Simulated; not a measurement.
Level of theory: DFT PBE, scalar-relativistic, plane waves, PAW. Settings: cutoff 420 eV, Γ-centred meshes spaced at most about 0.3 Å⁻¹, and about 0.25 Å⁻¹ or finer for metals (2π included), Gaussian smearing. No spin polarisation in the final relaxations.

All energies are static (0 K, no zero-point motion).

Two relaxed structures of AlB₂Sb₃:

1. Space group I-4m2 (No. 119), tetragonal, a = 3.918 Å, c = 17.146 Å. Around Al lie 4 Sb at 2.61 Å; around B lie 4 Sb at 2.34 Å; Sb on a site of symmetry 2mm is surrounded by 2 B at 2.34 Å and 2 Al at 2.61 Å; Sb on a site of symmetry -4m2 has 4 B at 2.34 Å.

2. Space group P6_3mc (No. 186), hexagonal, a = 3.900 Å, c = 19.930 Å. Around Al lie 4 Sb at 2.56–2.69 Å; B on its first site is surrounded by 4 Sb at 2.30–2.36 Å; B on its second site has 4 Sb at 2.31–2.37 Å; Sb on its first site has 1 B at 2.30 Å and 3 Al at 2.56 Å; Sb on its second site has 4 B at 2.31–2.36 Å; 1 more site not described.

Question: Which would you expect to be lower, and how large is the difference?

Answer: Cell 1 is lower, by 33 meV/atom. Cell 1 has Al and B ordered on zinc blende sites, space group I-4m2 (No. 119), 21.9 Å³/atom and a gap of 0.25 eV on its mesh; cell 2 has Al and B ordered on wurtzite sites, space group P6_3mc (No. 186), 21.9 Å³/atom and no gap. Even the lower one lies +0.33 eV/atom against the reference forms of the elements (uncorrected), so neither is stable at this level. Both come from invented guesses.

Spin–orbit coupling, which can matter for Sb, is left out. Kohn–Sham gaps at this level usually fall short of measured ones. The missing spin–orbit coupling can work the other way here. The zero gap of P6_3mc may come from the functional, which often closes small gaps, or the cell may be a true semimetal. Cells relaxed within their symmetry can be saddle points.

The ordering favours the zinc blende arrangement, and the bond lengths point to size mismatch as a likely part of the reason. Boron is much smaller than aluminium, so a shared lattice stretches the B–Sb bonds and compresses the Al–Sb bonds relative to the binary compounds. The tetragonal cell accommodates this with a single Al–Sb distance of 2.61 Å, whereas the hexagonal one spreads it over 2.56–2.69 Å, which suggests less even strain relief. Weakly polar bonding also tends to favour zinc blende over wurtzite, because little electrostatic energy is gained from the eclipsed bonds of the latter.

The positive energy against the elements probably reflects both this strain and the poor match between compact boron orbitals and diffuse antimony orbitals, which hardly repays the loss of boron's strong covalent network. Since the two cells differ in the orientation of their cation layers as well as in stacking, the 33 meV/atom cannot be read as a pure zinc blende–wurtzite difference.

Of two of the runs behind this (PBE cell relaxation; inputs of 6 to 12 atoms), the shorter took 9.1 min of wall time and the longer 9.6 min, on one thread of Intel Xeon at 2.5 GHz (Skylake/Cascade Lake). Launch command: `dft run input.yaml --threads 1 --pin off --max-ram 2560MiB --backend cpu --events-out ev --progress --plain --runs-dir out`. The hosts were shared, so the times are rough. The program was a development build.
